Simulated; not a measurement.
# ScF$_{3}$ (P-31c) at 2 levels of theory

One geometry, relaxed with PBE; plane waves with PAW potentials, scalar-relativistic. No spin polarisation. Gaps are the least over mesh and band path; pressure is positive in compression.

```yaml
crystal:
  lattice:
    - [5.34171, 0.00000, 0.00000]
    - [-2.67086, 4.62606, 0.00000]
    - [0.00000, 0.00000, 9.68257]
  atoms:
    - { symbol: Sc, position: [0.00000, 0.00000, 0.50000] }
    - { symbol: Sc, position: [0.00000, 0.00000, 0.00000] }
    - { symbol: Sc, position: [0.66667, 0.33333, 0.25000] }
    - { symbol: Sc, position: [0.33333, 0.66667, 0.75000] }
    - { symbol: F, position: [0.72715, 0.66309, 0.37730] }
    - { symbol: F, position: [0.93594, 0.27285, 0.37730] }
    - { symbol: F, position: [0.33691, 0.06406, 0.37730] }
    - { symbol: F, position: [0.66309, 0.93594, 0.62270] }
    - { symbol: F, position: [0.06406, 0.72715, 0.62270] }
    - { symbol: F, position: [0.27285, 0.33691, 0.62270] }
    - { symbol: F, position: [0.93594, 0.66309, 0.12270] }
    - { symbol: F, position: [0.72715, 0.06406, 0.12270] }
    - { symbol: F, position: [0.33691, 0.27285, 0.12270] }
    - { symbol: F, position: [0.66309, 0.72715, 0.87730] }
    - { symbol: F, position: [0.27285, 0.93594, 0.87730] }
    - { symbol: F, position: [0.06406, 0.33691, 0.87730] }
```

```tsv
level	cutoff (eV)	k mesh	gap (eV)	pressure (GPa)
PBE	420	6×6×4	6.33	0.0
```

Question: What comes out on the same cell with PBEsol?

Answer:
```
 level  cutoff (eV)  k mesh  gap (eV)  pressure (GPa)
PBEsol          420   6×6×4      6.29            -3.4
```

The structure comes from a generated guess; another structure or a mixture of phases may lie lower.

Wall-clock times with 16 atoms in the input, where recorded: PBE cell relaxation, 16 s; PBE single point, 57 s; PBEsol single point, 59 s. They ran on 4 threads of Arm Neoverse V2. Launch command: `dft run input.yaml --threads 4 --pin off --max-ram 8192MiB --backend cpu --events-out ev --progress --plain --runs-dir out`. The times give a sense of scale, and aren't a controlled comparison. The hosts were shared, so the times are rough. The program was a development build.
